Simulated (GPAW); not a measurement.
TiTe:

```xyz
2
Lattice="0.0000 3.0501 3.0501 3.0501 0.0000 3.0501 3.0501 3.0501 0.0000" Properties=species:S:1:pos:R:3 pbc="T T T"
Ti    3.0501    3.0501    3.0501
Te    0.0000    0.0000    0.0000
```

The cell comes from a database or a generator and needn't be the stable form of this composition.

| Item | Value |
| --- | --- |
| Program | GPAW 26.7.0 |
| Task | relaxation of cell and atoms |
| Functional | PBE |
| Potentials or basis | GPAW PAW data sets (gpaw-data 1.2.1) |
| Cutoff | 600 eV |
| Basis | pw |
| k mesh | 8 × 8 × 8 |
| Occupations | fermi-dirac, width 0.05 eV |
| Spin | no spin polarisation |

At the start: pressure -11.0 GPa; volume 28.37 Å³/atom.

How do energy, volume and symmetry change on relaxing?

Over 6 steps the energy falls by 244.5 meV/atom and the volume is 22.43 Å³/atom (-20.9 %); space group Fm-3m (No. 225, to 0.05 Å).

The path:
```
step  energy change (eV)  largest force (eV/Å)  pressure (GPa)  volume (Å³)
   1              0.0000                0.0000          -10.99        56.75
   2             -0.1492                0.0000           -9.95        54.43
   3             -0.4037                0.0000            7.72        41.37
   4             -0.4862                0.0000           -1.57        45.81
   5             -0.4891                0.0000           -0.16        44.96
   6             -0.4891                0.0000            0.00        44.86
```

Final structure:
```
Ti Te
1.0
     0.00000    2.82028    2.82028
     2.82028    0.00000    2.82028
     2.82028    2.82028    0.00000
Ti Te
1 1
Direct
  0.50000 0.50000 0.50000
  0.00000 0.00000 0.00000
```

Caveat: the real-space grid changes only in steps as the cell moves; the volume moved by over 15 % at a fixed basis, so the end points are rough.

Cost: the PBE cell relaxation behind this (2 atoms in its input) took 90 s on one thread of Arm Neoverse V2. The host was shared, so the time is rough.
